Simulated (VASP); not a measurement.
# Br2 on the (1 1 0) face of CdTe

Does Br2 stick to the (1 1 0) face of CdTe, and does it stay whole? The molecule starts over a hollow site, tilted. The start is a cell from a database of measured crystal structures.

Calculated with VASP 6.6.1; PBE with D3; plane waves and PAW (Cd, Te), in the first sound run; inputs show where later runs differ.

This is a report of a sequence of runs, with most program output left out.

The database entry behind the starting cell differs from later determinations by our own check (an axis about 1.1 % short against later determinations), so it need not match the best structure at ambient conditions.

### 1. The starting structure

The cell holds 12 atoms: 6 Cd and 6 Te. Its edges and angles: a = 9.065 Å, b = 6.410 Å, c = 23.908 Å, α = 90.0°, β = 90.0°, γ = 90.0°. It derives from CdTe. the (1 1 0) slab of CdTe, cut from the database cell. Vacuum lies along c.

### 2. Surface relaxation

The free atoms relax, while those held by selective dynamics keep their cut positions.

File INCAR:

```
SYSTEM = CdTe
PREC = Normal
ENCUT = 300
EDIFF = 1E-05
NELM = 120
ISMEAR = 0
SIGMA = 0.05
LREAL = Auto
ALGO = Fast
GGA = PE
IVDW = 11
NBANDS = 66
LORBIT = 11
LWAVE = .FALSE.
LCHARG = .FALSE.
NCORE = 4
IBRION = 2
NSW = 40
ISIF = 2
EDIFFG = -0.03
POTIM = 0.4
MAXMIX = 40
IDIPOL = 3
LDIPOL = .TRUE.
DIPOL = 0.5 0.5 0.44
```

File POSCAR:

```
CdTe
1.0
    9.0651089348      0.0000000000      0.0000000000
    0.0000000000      6.4100000000      0.0000000000
    0.0000000000      0.0000000000     23.9079544674
Cd Te
6 6
Selective dynamics
Direct
    0.2500000000      0.5000000000      0.3454917100  F F F
    0.7500000000      0.5000000000      0.3454917100  F F F
    0.5000000000      0.0000000000      0.4402834700  T T T
    0.0000000000      0.0000000000      0.4402834700  T T T
    0.7500000000      0.5000000000      0.5350752400  T T T
    0.2500000000      0.5000000000      0.5350752400  T T T
    0.5000000000      0.2500000000      0.3454917100  F F F
    0.0000000000      0.2500000000      0.3454917100  F F F
    0.7500000000      0.7500000000      0.4402834700  T T T
    0.2500000000      0.7500000000      0.4402834700  T T T
    0.0000000000      0.2500000000      0.5350752400  T T T
    0.5000000000      0.2500000000      0.5350752400  T T T
```

File KPOINTS:

```
Automatic mesh
0
Gamma
2 3 1
0 0 0
```

Potentials, in the order of the species: Cd and Te (PBE family, release 64).

The run is started by

```bash
$ mpirun -np 4 vasp_std
```

The job ended after 3.5 min (4 MPI ranks of Intel Xeon 6975P-C (Granite Rapids), shared host; peak memory 0.83 GiB).

The gap is read on the k-mesh alone, so it is an upper bound where the band edges lie off the mesh. The run keeps the 2 symmetry operations of its start, so it cannot find a distortion of lower symmetry.

Relaxation path (22 of 35):

```tsv
step	energy less that of the first step (eV)	largest force (eV/Å)
1	0.0000	1.1207
3	-0.4929	0.7413
4	-0.6138	1.1769
6	-0.8247	1.0283
7	-1.1154	0.8366
9	-1.2366	0.3897
11	-1.2634	0.1469
12	-1.2634	0.1544
14	-1.2792	0.1529
16	-1.2954	0.1263
17	-1.2886	0.2589
19	-1.3058	0.1146
20	-1.3097	0.1447
22	-1.3170	0.0367
24	-1.3173	0.0462
25	-1.3173	0.0454
27	-1.3192	0.0560
29	-1.3202	0.0516
30	-1.3215	0.0404
32	-1.3213	0.0338
33	-1.3214	0.0331
35	-1.3215	0.0213
```

The atoms that moved most (Å):

```tsv
atom	dx	dy	dz	length
Te11	0.000	0.178	0.477	0.509
Te12	0.000	0.178	0.477	0.509
Cd4	0.000	0.397	0.310	0.504
Cd3	0.000	0.397	0.310	0.504
Cd6	0.000	-0.110	-0.491	0.504
Cd5	0.000	-0.110	-0.491	0.504
Te9	0.000	0.312	-0.129	0.338
Te10	0.000	0.312	-0.129	0.338
```

Final coordinates:

```xyz
12
Lattice="9.0651 0.0000 0.0000 0.0000 6.4100 0.0000 0.0000 0.0000 23.9080" Properties=species:S:1:pos:R:3
Cd    2.2663    3.2050    8.2600
Cd    6.7988    3.2050    8.2600
Cd    4.5326    0.3974   10.8365
Cd    0.0000    0.3974   10.8365
Cd    6.7988    3.0948   12.3011
Cd    2.2663    3.0948   12.3011
Te    4.5326    1.6025    8.2600
Te    0.0000    1.6025    8.2600
Te    6.7988    5.1200   10.3970
Te    2.2663    5.1200   10.3970
Te    0.0000    1.7803   13.2699
Te    4.5326    1.7803   13.2699
```

A gap read on the k-mesh alone can miss the band edges.

Numbers from this step:

| Property | Result |
| --- | --- |
| electronic cycles | 304 |
| electrons | 108 |
| free energy (TOTEN) | -28.63 eV |
| Fermi energy | -2.514 eV |
| metallic | no |
| dipole moment | 0, 0, 0.1241 e·Å |
| gap on the k-mesh | 1.140 eV |
| least direct gap on the k-mesh | 1.140 eV |

The run ended after 35 ionic steps, 1.322 eV below its first step, once the forces on the free atoms met EDIFFG = -0.03.

VASP counts the dipole in electrons times Å, so a positive number points the physical dipole along −c.

### 3. Vacuum level and density of states

A static run writes the electrostatic potential without exchange and correlation (LVHAR), which is flat in the vacuum and gives the level to count from. The dipole correction cancels the field that unlike faces would set up across the vacuum.

File INCAR:

```
SYSTEM = CdTe
PREC = Normal
ENCUT = 300
EDIFF = 1E-06
NELM = 120
ISMEAR = 0
SIGMA = 0.05
LREAL = Auto
ALGO = Fast
GGA = PE
IVDW = 11
NBANDS = 82
LORBIT = 11
LWAVE = .FALSE.
LCHARG = .TRUE.
IDIPOL = 3
LDIPOL = .TRUE.
DIPOL = 0.5 0.5 0.441
LVHAR = .TRUE.
LVACPOTAV = .TRUE.
LELF = .TRUE.
NEDOS = 1500
```

File POSCAR:

```
CdTe
1.0
    9.0651089348      0.0000000000      0.0000000000
    0.0000000000      6.4100000000      0.0000000000
    0.0000000000      0.0000000000     23.9079544674
Cd Te
6 6
Direct
    0.2500000000      0.5000000000      0.3454917100
    0.7500000000      0.5000000000      0.3454917100
    0.5000000000      0.0619965766      0.4532610273
    0.0000000000      0.0619965766      0.4532610273
    0.7500000000      0.4828051976      0.5145187786
    0.2500000000      0.4828051976      0.5145187786
    0.5000000000      0.2500000000      0.3454917100
    0.0000000000      0.2500000000      0.3454917100
    0.7500000000      0.7987507411      0.4348764551
    0.2500000000      0.7987507411      0.4348764551
    0.0000000000      0.2777301642      0.5550397914
    0.5000000000      0.2777301642      0.5550397914
```

KPOINTS is that of step 2.

The run is started by

```bash
$ mpirun -np 4 vasp_std
```

It took 26 s on 4 MPI ranks; peak memory 0.83 GiB.

Numbers from this step:

```yaml
electronic_cycles: 23
fermi_energy: -2.564 eV
dipole_moment: 0, 0, 0.1255 e·Å
vacuum_levels: 2.35, 1.958 eV
ionisation_potentials_of_the_upper_and_lower_face: 5.139, 4.747 eV
electron_affinities_of_the_upper_and_lower_face: 3.999, 3.607 eV
```

The density of states has structure finer than the step of the table below, so its rows give means over 1 eV, whole bins alone (the curve runs from -11.8 to 7.80 eV). Peaks (eV: height): total -10.4: 48.6, -8.1: 178, -7.6: 39.0, -0.6: 35.8; Cd s -3.9: 7.27, -3.3: 4.37, 2.8: 4.32, 3.0: 5.27; Cd p 5.1: 2.11, 5.2: 2.94, 6.0: 2.78, 6.6: 1.93; Cd d -8.1: 165, -7.6: 31.7; Te s -10.8: 11.2, -10.4: 27.3, -7.6: 3.66.

Table of density of states by energy, zero at the valence-band top; means over each step; values in states/eV/cell:

```tsv
energy (eV)	total	Cd s	Cd p	Cd d	Te s	Te p
-11	4.52	0.101	0.0356	0.382	2.60	0.00512
-10	7.48	0.0904	0.0762	0.951	4.21	0.0250
-9	0	0	0	0	0	0
-8	59.8	0.0702	0.0303	54.5	0.928	0.324
-7	0.188	1.3e-4	6.1e-4	0.151	0.0211	4.0e-4
-6	0	0	0	0	0	0
-5	0	0	0	0	0	0
-4	5.99	1.31	0.0692	0.122	0.106	1.27
-3	5.01	0.993	0.0681	0.120	0.178	1.09
-2	8.38	0.281	0.509	0.198	0.0901	2.74
-1	15.5	0.109	0.790	0.480	0.0575	6.15
0	1.09	2.6e-4	0.0519	0.0607	1.5e-4	0.500
1	0.618	0.0997	0.0304	0.00641	0.0406	0.0735
2	5.06	0.766	0.309	0.0651	0.176	0.723
3	9.50	1.26	0.512	0.162	0.217	1.53
4	7.21	0.318	0.698	0.0900	0.121	0.401
5	13.6	0.218	1.14	0.191	0.169	0.790
6	17.2	0.129	1.16	0.238	0.136	0.822
7	6.80	0.0463	0.320	0.0875	0.0422	0.322
```

Zero at the Fermi level. Planar average of the electrostatic potential against height:

```tsv
height (Å)	planar average of the electrostatic potential (eV)
0	4.52
1	4.52
2	4.52
3	4.52
4	4.52
5	4.52
6	4.44
7	3.27
8	-5.68
9	-0.886
10	-3.83
11	-3.49
12	0.385
13	-4.82
14	1.20
15	4.70
16	4.90
17	4.91
18	4.91
19	4.91
20	4.91
21	4.91
22	4.91
23	4.52
```

Density of states in the PAW spheres, an atom over height of the layer and energy from the Fermi level.

Ten even steps from '0' (0.00 states/eV) to '9' (1.23 states/eV), each cell a mean:
```
00000
00000
00000
00000
11001
85118
66129
26116
35219
24114
49228
11001
13111
10101
00000
24243
22031
10021
48922
11000
00000
00000
```
Columns: height of the layer (Å) from 8.3 to 13.3 (not evenly spaced); rows upwards: energy from the Fermi level (eV) from -4.9 to 0.5.

Force by atom:

```tsv
atom	x (eV/Å)	y (eV/Å)	z (eV/Å)	size
Cd1	0.000	-0.161	0.602	0.623
Cd2	0.000	-0.161	0.602	0.623
Cd3	0.000	0.005	0.006	0.008
Cd4	0.000	0.005	0.006	0.008
Cd5	0.000	0.008	0.023	0.025
Cd6	0.000	0.008	0.023	0.025
Te7	0.000	0.160	-0.626	0.646
Te8	0.000	0.160	-0.626	0.646
Te9	0.000	-0.002	-0.019	0.019
Te10	0.000	-0.002	-0.019	0.019
Te11	0.000	-0.010	0.012	0.016
Te12	0.000	-0.010	0.012	0.016
```

Valence density in the cb plane at fractional x = 0.000, with atoms of Cd and Te within 0.2 Å of it. It is the smooth field of the valence electrons, not physical close to the nuclei.

Values in e/Å³, 9 rows by 16 columns, each cell a mean:
```
0.0 0.0 0.0 0.0 0.0 0.0 0.0 0.0 0.0 0.1 1.0 0.5 0.0 0.0 0.0 0.0
0.0 0.0 0.0 0.0 0.0 0.0 0.0 0.0 0.0 0.0 0.1 0.1 0.0 0.0 0.0 0.0
0.0 0.0 0.0 0.0 0.0 0.0 0.0 0.0 0.0 0.0 0.0 0.0 0.0 0.0 0.0 0.0
0.0 0.0 0.0 0.0 0.0 0.0 0.0 0.0 0.0 0.0 0.0 0.0 0.0 0.0 0.0 0.0
0.0 0.0 0.0 0.0 0.0 0.0 0.0 0.1 0.2 0.0 0.0 0.0 0.2 0.2 0.1 0.0
0.0 0.0 0.0 0.0 0.0 0.0 0.1 0.3 0.4 0.2 0.0 0.1 0.4 0.4 0.2 0.0
0.0 0.0 0.0 0.0 0.0 0.0 0.1 0.3 0.1 0.3 0.2 0.2 0.3 0.1 0.3 0.0
0.0 0.0 0.0 0.0 0.0 0.0 0.1 0.4 0.4 0.4 2.7 1.2 0.4 0.4 0.2 0.0
0.0 0.0 0.0 0.0 0.0 0.0 0.0 0.2 0.2 0.3 5.7 2.4 0.2 0.1 0.0 0.0
```
Columns run along c (16.0 Å, from fractional 0.01 to 0.68 of the cell), rows up along b (6.4 Å). Atoms in or near the plane, at fractional coordinates: Cd at (0.45, 0.06), Te at (0.35, 0.25), Te at (0.56, 0.28).

Electrostatic potential energy in the cb plane at fractional x = 0.000, with atoms of Cd and Te within 0.2 Å of it. With pseudopotentials it is smooth inside the atoms' cores, unlike the true potential.

Values in eV, 9 rows by 16 columns, each cell a mean:
```
  2   2   2   2   2   2   2   2   2  -1 -11  -7   1   2   2   2
  2   2   2   2   2   2   2   2   2   1   0   0   2   2   2   2
  2   2   2   2   2   2   2   2   2   2   2   2   2   2   2   2
  2   2   2   2   2   2   2   2   2   2   2   2   2   2   2   2
  2   2   2   2   2   2   2   0  -1   2   2   2  -2  -4   1   2
  2   2   2   2   2   2   1 -20 -34  -1   1   0 -28 -48  -4   2
  2   2   2   2   2   2   0 -45 -63  -9  -3  -3 -44 -63  -9   2
  2   2   2   2   2   2   1 -28 -46  -7 -14 -11 -19 -33  -1   2
  2   2   2   2   2   2   2  -1  -3  -5 -17 -13  -1   0   2   2
```
Columns run along c (16.0 Å, from fractional 0.01 to 0.68 of the cell; values clipped at the 3rd and 97th percentile), rows up along b (6.4 Å). Atoms in or near the plane, at fractional coordinates: Cd at (0.45, 0.06), Te at (0.35, 0.25), Te at (0.56, 0.28).

ELF in the cb plane at fractional x = 0.000, with atoms of Cd and Te within 0.2 Å of it. It is the smooth field of the valence electrons, not physical close to the nuclei.

Values in units of 1e-1, 9 rows by 16 columns, each cell a mean:
```
0.0 2.4 3.5 3.1 1.0 1.9 2.3 1.8 1.9 3.0 2.9 0.3 0.0 0.0 0.0 0.0
0.0 0.7 0.1 0.1 0.2 1.0 1.2 0.6 0.1 0.0 0.0 0.0 0.0 0.0 0.0 0.0
0.0 0.2 0.2 0.2 0.1 0.3 0.3 0.2 0.3 0.4 1.1 0.0 0.0 0.0 0.0 0.0
0.0 0.7 1.2 1.9 0.9 0.1 0.1 0.9 3.1 3.2 1.9 0.4 0.0 0.0 0.0 0.0
0.6 1.8 3.7 6.0 4.9 1.1 0.4 3.7 7.2 7.0 3.7 1.5 0.0 0.0 0.0 0.0
0.9 2.3 6.7 7.5 7.7 3.7 1.3 5.9 7.4 8.5 6.3 2.3 0.0 0.0 0.0 0.0
1.2 4.1 8.5 6.6 7.9 4.1 2.1 6.3 6.4 8.6 7.4 2.3 1.4 0.0 0.0 0.0
0.5 5.1 8.9 8.6 7.8 2.6 1.5 4.6 8.5 9.1 7.1 1.8 0.0 0.0 0.0 0.0
0.0 3.3 8.3 8.4 4.9 1.8 0.4 2.7 6.7 7.6 4.8 0.8 0.0 0.0 0.0 0.0
```
Columns run along c (16.0 Å, from fractional 0.20 to 0.87 of the cell), rows up along b (6.4 Å). Atoms in or near the plane, at fractional coordinates: Cd at (0.45, 0.06), Te at (0.35, 0.25), Te at (0.56, 0.28).

The map of layer states is cut here 0.5 eV above the Fermi level, so it leaves out the states above that, and it starts at -5 eV, leaving out a taller peak below that would set the scale.

The vacuum level lies 5.14 eV above the highest filled level at the upper face; the two faces differ by 0.39 eV, the step that the slab's dipole of 0.126 e·Å makes.

VASP counts the dipole in electrons times Å, so a positive number points the physical dipole along −c.

The program found no field-free point at its default tolerance, but its printed level agrees with the flat part of the planar average.

### 4. The free molecule

This step: PBE with D3; plane waves and PAW (Br) (VASP 6.6.1).

System of this step: Br2. The cell holds 2 atoms: 2 Br. Its edges and angles: a = 12.000 Å, b = 13.500 Å, c = 14.000 Å, α = 90.0°, β = 90.0°, γ = 90.0°. Vacuum lies along a, b and c.

The adsorption energy needs the molecule on its own, relaxed in a large box with the same cutoff and functional.

File INCAR:

```
SYSTEM = Br
PREC = Normal
ENCUT = 300
EDIFF = 1E-05
NELM = 120
ISMEAR = 0
SIGMA = 0.01
LREAL = Auto
ALGO = Fast
GGA = PE
IVDW = 11
NBANDS = 13
LORBIT = 11
LWAVE = .FALSE.
LCHARG = .FALSE.
NCORE = 4
IBRION = 2
NSW = 40
ISIF = 2
EDIFFG = -0.03
POTIM = 0.4
MAXMIX = 40
ISYM = 0
```

File POSCAR:

```
Br
1.0
   12.0000000000      0.0000000000      0.0000000000
    0.0000000000     13.5000000000      0.0000000000
    0.0000000000      0.0000000000     14.0000000000
Br
2
Direct
    0.5392998900      0.5630967700      0.5491214300
    0.4607001100      0.4369032300      0.4508785700
```

File KPOINTS:

```
Automatic mesh
0
Gamma
1 1 1
0 0 0
```

Potentials, in the order of the species: Br (PBE family, release 64).

The run is started by

```bash
$ mpirun -np 4 vasp_gam
```

It took 6.6 s on 4 MPI ranks; peak memory 0.84 GiB; 24 s of CPU time.

Step by step:

```tsv
step	energy less that of the first step (eV)	largest force (eV/Å)
1	0.0000	0.9550
2	-0.0395	0.0684
3	-0.0397	0.0059
```

The atoms that moved most (Å):

```tsv
atom	dx	dy	dz	length
Br1	-0.016	-0.028	-0.023	0.039
Br2	0.016	0.028	0.023	0.039
```

The relaxed structure:

```xyz
2
Lattice="12.0000 0.0000 0.0000 0.0000 13.5000 0.0000 0.0000 0.0000 14.0000" Properties=species:S:1:pos:R:3
Br    6.4561    7.5738    7.6650
Br    5.5439    5.9262    6.3350
```

Numbers from this step:

| Property | Result |
| --- | --- |
| electronic cycles | 34 |
| electrons | 14 |
| free energy (TOTEN) | -3.002 eV |
| gap between the highest filled and lowest empty level | 2.179 eV |

The run ended after 3 ionic steps, 0.040 eV below its first step, once the forces on the free atoms met EDIFFG = -0.03.

Energy at zero smearing: -3.00182 eV.

### 5. Relaxing the adsorbed molecule

This step: PBE with D3; plane waves and PAW (Cd, Te, Br) (VASP 6.6.1).

System of this step: Cd3Te3Br. The cell holds 14 atoms: 6 Cd, 6 Te and 2 Br. Its edges and angles: a = 9.065 Å, b = 6.410 Å, c = 23.908 Å, α = 90.0°, β = 90.0°, γ = 90.0°. It derives from CdTe. Br2 (tilted) over a hollow site of the (1 1 0) slab of CdTe, cut from the database cell. Vacuum lies along c.

The molecule is set on the slab as cut, not on the relaxed one, and relaxes with the free layers. ISYM = 0 lifts the symmetry, but a start on a mirror plane can still stay on it.

File INCAR:

```
SYSTEM = Cd3Te3Br
PREC = Normal
ENCUT = 300
EDIFF = 1E-05
NELM = 120
ISMEAR = 0
SIGMA = 0.05
LREAL = Auto
ALGO = Fast
GGA = PE
IVDW = 11
NBANDS = 75
LORBIT = 11
LWAVE = .FALSE.
LCHARG = .FALSE.
NCORE = 4
IBRION = 2
NSW = 70
ISIF = 2
EDIFFG = -0.05
POTIM = 0.4
MAXMIX = 40
IDIPOL = 3
LDIPOL = .TRUE.
DIPOL = 0.5 0.5 0.467
ISYM = 0
```

File POSCAR:

```
Cd3Te3Br
1.0
    9.0651089348      0.0000000000      0.0000000000
    0.0000000000      6.4100000000      0.0000000000
    0.0000000000      0.0000000000     23.9079544674
Cd Te Br
6 6 2
Selective dynamics
Direct
    0.2500000000      0.5000000000      0.3454917100  F F F
    0.7500000000      0.5000000000      0.3454917100  F F F
    0.5000000000      0.0000000000      0.4402834700  T T T
    0.0000000000      0.0000000000      0.4402834700  T T T
    0.7500000000      0.5000000000      0.5350752400  T T T
    0.2500000000      0.5000000000      0.5350752400  T T T
    0.5000000000      0.2500000000      0.3454917100  F F F
    0.0000000000      0.2500000000      0.3454917100  F F F
    0.7500000000      0.7500000000      0.4402834700  T T T
    0.2500000000      0.7500000000      0.4402834700  T T T
    0.0000000000      0.2500000000      0.5350752400  T T T
    0.5000000000      0.2500000000      0.5350752400  T T T
    0.6040470000      1.0157742400      0.6545082900  T T T
    0.5000000000      0.7500000000      0.5969793200  T T T
```

File KPOINTS:

```
Automatic mesh
0
Gamma
2 3 1
0 0 0
```

PAW data sets: Cd, Te and Br (PBE family, release 64).

The run is started by

```bash
$ mpirun -np 4 vasp_std
```

Elapsed: 4.8 min, on 4 MPI ranks; peak memory 0.91 GiB.

Relaxation path (22 of 35):

```tsv
step	energy less that of the first step (eV)	largest force (eV/Å)
1	0.0000	1.1236
3	-0.4086	0.7506
4	-0.4229	0.8322
6	-1.0487	0.6410
7	-0.9565	1.4879
9	-1.3828	0.4002
11	-1.4524	0.2963
12	-1.4643	0.3235
14	-1.5438	0.2500
16	-1.5829	0.1711
17	-1.5953	0.1279
19	-1.6043	0.1214
20	-1.6050	0.1444
22	-1.6143	0.0862
24	-1.6205	0.1412
25	-1.6230	0.1139
27	-1.6210	0.2209
29	-1.6308	0.0918
30	-1.6323	0.0849
32	-1.6358	0.0997
33	-1.6393	0.0664
35	-1.6430	0.0482
```

The atoms that moved most (Å):

```tsv
atom	dx	dy	dz	length
Br14	0.760	-0.610	0.434	1.067
Br13	0.663	-0.474	0.484	0.948
Te12	-0.275	0.120	0.548	0.625
Te11	-0.183	0.108	0.527	0.568
Cd3	-0.038	0.453	0.302	0.546
Cd6	-0.238	-0.101	-0.460	0.528
Cd4	-0.108	0.396	0.325	0.524
Cd5	-0.121	-0.051	-0.338	0.363
```

Final coordinates:

```xyz
14
Lattice="9.0651 0.0000 0.0000 0.0000 6.4100 0.0000 0.0000 0.0000 23.9080" Properties=species:S:1:pos:R:3
Cd    2.2663    3.2050    8.2600
Cd    6.7988    3.2050    8.2600
Cd    4.4945    0.4532   10.8286
Cd   -0.1082    0.3965   10.8517
Cd    6.6782    3.1541   12.4545
Cd    2.0282    3.1037   12.3327
Te    4.5326    1.6025    8.2600
Te    0.0000    1.6025    8.2600
Te    6.7018    5.0842   10.4289
Te    2.2055    5.1356   10.4282
Te   -0.1826    1.7108   13.3196
Te    4.2576    1.7223   13.3408
Br    6.1387    6.0374   16.1320
Br    5.2930    4.1971   14.7066
```

This step gave:

| Item | Value |
| --- | --- |
| electronic cycles | 400 |
| electrons | 122 |
| free energy (TOTEN) | -32.37 eV |
| Fermi energy | -2.580 eV |
| dipole moment | 0, 0, 0.4221 e·Å |
| gap on the k-mesh | 1.075 eV |
| least direct gap on the k-mesh | 1.075 eV |

The run ended after 35 ionic steps, 1.643 eV below its first step, once the forces on the free atoms met EDIFFG = -0.05.

(Part 1 of 3 ends here.)

[Lines on the potential files, build, host, timing and source positions are cut from VASP's logs without a mark.]

[Logs are printed without paths, hosts, clocks, repeated set-up lines and the standing remarks that a program may print on its own settings, such as how far it seeks lower states.]

[Hosts, paths, dates, database ids (printed as entryN), source tags and the programs' standing remarks are cut or masked in the printed files.]

[Runs that stopped without an error message from VASP are left out.]

[In band tables of VASP the shares of atoms and orbitals are scaled to a sum of 1 inside the atoms' spheres.]
